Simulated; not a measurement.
LaBi (zincblende) was relaxed with 5 functionals in a plane-wave code, cell and atoms free, the symmetry of the start kept (meshes: PBE 6×6×6, r2SCAN 6×6×6, PBEsol 6×6×6, LDA 6×6×6, HSE06 4×4×4). No spin polarisation. The prototype was imposed, so other structures may be more stable.

The LDA result:
```cif
data_structure
_symmetry_space_group_name_H-M 'F-43m'
_symmetry_Int_Tables_number 216
_cell_length_a 7.2287
_cell_length_b 7.2287
_cell_length_c 7.2287
_cell_angle_alpha 90.000
_cell_angle_beta 90.000
_cell_angle_gamma 90.000
_cell_volume 377.74
loop_
_atom_site_label
_atom_site_type_symbol
_atom_site_symmetry_multiplicity
_atom_site_Wyckoff_symbol
_atom_site_fract_x
_atom_site_fract_y
_atom_site_fract_z
_atom_site_occupancy
La1 La 4 a 0.00000 0.00000 0.00000 1
Bi1 Bi 4 d 0.25000 0.25000 0.75000 1
```

Space group F-43m (No. 216), cubic; a = 7.229 Å in the conventional setting, 47.22 Å³ an atom. La has 4 Bi at 3.13 Å; Bi has 4 La at 3.13 Å.

Problem. How does the cell change with PBE?

Solution. a = 7.408 Å; the volume differs by +7.6 % from LDA's. La is surrounded by 4 Bi at 3.21 Å; Bi is surrounded by 4 La at 3.21 Å.

Problem. How does the cell change with r2SCAN?

Solution. a = 7.388 Å; the volume differs by +6.8 % from LDA's. La has 4 Bi at 3.20 Å; Bi has 4 La at 3.20 Å.

Problem. Held at the r2SCAN cell, what mean stress do LDA and PBE find, and does its sign point to their own minimum?

Solution. Yes. LDA -1.98 GPa, and its relaxed volume is -6.3 % from r2SCAN's; PBE +0.24 GPa, and its relaxed volume is +0.8 % from r2SCAN's. Compression counts positive, so a positive stress asks for a larger cell.

Wall-clock times with 2 atoms in the input: LDA single point, 2.2 s; PBE band structure, 4.3 s; PBEsol relaxation, 6.2 s; LDA relaxation, 9.1 s; PBE relaxation, 13 s; r2SCAN relaxation, 16 s; HSE06 relaxation, 76 s. They ran on 2 threads of Arm Neoverse V1. Launch command: `dft run input.yaml --threads 2 --pin off --max-ram 2211MiB --backend cpu --events-out ev --progress --plain --runs-dir out`. The times give a sense of scale, and aren't a controlled comparison. The hosts were shared with other jobs. The program was a development build.
